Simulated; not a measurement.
# FePbO3: rattling a relaxed structure

The cell was found from a structure generator's guess, not taken from experiment.

Theory: DFT PBE, scalar-relativistic, plane waves, PAW. Cutoff 420 eV; k points 6×6×6 on the computed 10-atom cell (Γ-centred); Gaussian smearing, width 0.10 eV; collinear spin from starting moments 1.7 1.7 0.0 0.0 0.0 0.0 0.0 0.0 0.0 0.0 μB.

The cell below (10 atoms, space group P6_3/mmc (No. 194)) is relaxed within its symmetry.

```
CELL_PARAMETERS angstrom
5.52072 0.00000 0.00000
-2.76036 4.78109 0.00000
0.00000 0.00000 4.80793
ATOMIC_POSITIONS crystal
Fe 0.00000 0.00000 0.00000
Fe 0.00000 0.00000 0.50000
Pb 0.33333 0.66667 0.75000
Pb 0.66667 0.33333 0.25000
O 0.15218 0.30436 0.25000
O 0.84782 0.15218 0.75000
O 0.69564 0.84782 0.25000
O 0.84782 0.69564 0.75000
O 0.15218 0.84782 0.25000
O 0.30436 0.15218 0.75000
```

For the test it was strained at random (σ = 1.5 % a component), the atoms were moved at random (σ = 0.05 Å), and all was relaxed again on a coarse 4×6×6 mesh (in the run’s order of axes) with 0.20 eV smearing, with no symmetry imposed.

These runs have no spin–orbit coupling, which can matter for Pb. No Hubbard U is applied to the open shell of Fe. The magnetic state reached may not be the lowest.

Question: Is the structure stable against such a distortion?

Answer: It doesn't return. The energy falls by 47 meV/atom on that mesh, the volume changes by 12.9 %, and the end has space group P6_3 (No. 173) at a loose tolerance. Relaxed again on a 6×6×6 mesh with 0.10 eV smearing, the new structure lies 47 meV/atom below the first (mesh in the axes of the run's cell; the cell below is made exact in the group named). Space group P6_3 (No. 173), hexagonal, a = 5.807 Å, c = 4.908 Å. Fe is surrounded by 6 O at 1.89–1.90 Å and 2 Fe at 2.45 Å; around Pb lie 6 O at 2.51–2.57 Å; O is surrounded by 2 Fe at 1.89–1.90 Å, 2 Pb at 2.51–2.57 Å and 2 O at 2.51 Å.

```
Fe Pb O
1.0
     5.80651    0.00000    0.00000
    -2.90326    5.02859    0.00000
     0.00000    0.00000    4.90823
Fe Pb O
2 2 6
Cartesian
  0.0000 0.0000 0.2192
  0.0000 0.0000 2.6733
  0.0000 3.3524 0.3283
  2.9033 1.6762 2.7824
  -1.4582 4.9062 3.9076
  3.5197 3.7159 1.4535
  2.0747 3.8384 3.9076
  4.3615 0.1224 1.4535
  -0.6165 1.3127 3.9076
  0.8286 1.1902 1.4535
```

Wall time of the runs with 10 atoms in the input, where recorded: PBE single point, 7.5 s on 4 threads; PBE cell relaxation (3 runs), 59 s to 11 min each on 1 to 4 threads. They ran on Intel Xeon Platinum 8488C (Sapphire Rapids). Launch command of the longest: `dft run input.yaml --threads 4 --pin off --max-ram 10240MiB --backend cpu --events-out ev --progress --plain --runs-dir out`. This isn't a like-for-like benchmark. The hosts were shared with other jobs. The program was a development build.
